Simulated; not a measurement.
## Zn3N2: from a trial structure to a relaxed crystal

Level of theory: DFT PBE, scalar-relativistic, plane waves, PAW. Cutoff 420 eV, Γ-centred k mesh, Gaussian smearing, no spin polarisation in the final step.

Zn3N2 was placed on the sites of a reported Rb2P3 cell (Fmmm, No. 69), with N in place of Rb, Zn in place of P, at a guessed volume.

```
CELL_PARAMETERS angstrom
0.00000 3.60694 5.47308
3.37087 0.00000 5.47308
3.37087 3.60694 0.00000
ATOMIC_POSITIONS crystal
Zn 0.71970 0.13330 0.28030
Zn 0.86670 0.28030 0.13330
Zn 0.28030 0.86670 0.71970
Zn 0.13330 0.71970 0.86670
Zn 0.85190 0.85190 0.14810
Zn 0.14810 0.14810 0.85190
N 0.71800 0.28200 0.71800
N 0.28200 0.71800 0.28200
N 0.25000 0.25000 0.25000
N 0.75000 0.75000 0.75000
```

Cell and atoms relax at zero pressure; the relaxation can't lower the symmetry of the start. After a coarse first stage the cell is made exact in the group found at 0.06 Å.

Energies over the elements count from the elements' standard structures at the same level (N₂ as a molecule), with no empirical corrections.

Task: Which crystal results?

Result: It keeps Fmmm (No. 69), but not the shape of the type it started on. Conventional cell: a = 5.707 Å, b = 8.640 Å, c = 10.037 Å. Zn on Wyckoff site m (4 atoms of the primitive cell) has 2 N at 2.06 Å and 2 N at 2.25 Å; around Zn on Wyckoff site i (2 atoms of the primitive cell) lie 2 N at 2.03 Å; around N on Wyckoff site g (2 atoms of the primitive cell) lie 2 Zn at 2.03 Å, 4 Zn at 2.25 Å and 1 N at 2.59 Å; N on Wyckoff site f (2 atoms of the primitive cell) has 4 Zn at 2.06 Å.

```cif
data_structure
_symmetry_space_group_name_H-M 'Fmmm'
_symmetry_Int_Tables_number 69
_cell_length_a 5.7068
_cell_length_b 8.6401
_cell_length_c 10.0370
_cell_angle_alpha 90.000
_cell_angle_beta 90.000
_cell_angle_gamma 90.000
_cell_volume 494.89
loop_
_atom_site_label
_atom_site_type_symbol
_atom_site_symmetry_multiplicity
_atom_site_Wyckoff_symbol
_atom_site_fract_x
_atom_site_fract_y
_atom_site_fract_z
_atom_site_occupancy
Zn1 Zn 16 m 0.50000 0.85142 0.13117 1
Zn2 Zn 8 i 0.00000 0.00000 0.12861 1
N1 N 8 g 0.72651 0.00000 0.00000 1
N2 N 8 f 0.75000 0.25000 0.25000 1
```

Task: What are its volume, energy, density and gap?

Result: The volume per atom is 12.37 Å³. The density is 6.02 g/cm³ and the energy over the elements is 0.61 eV/atom. The gap on the 10×10×10 mesh is 0 eV (a metal).

The final run used a 10×10×10 mesh on its 10-atom cell and 0.10 eV smearing. For metals, differences of a few meV/atom aren't resolved. Symmetry constrained the relaxation, so the result can be a saddle point.

Cost: 3 runs of about 18 core-minutes in all, on Intel Xeon Platinum 8259CL (Skylake/Cascade Lake) (shared hosts).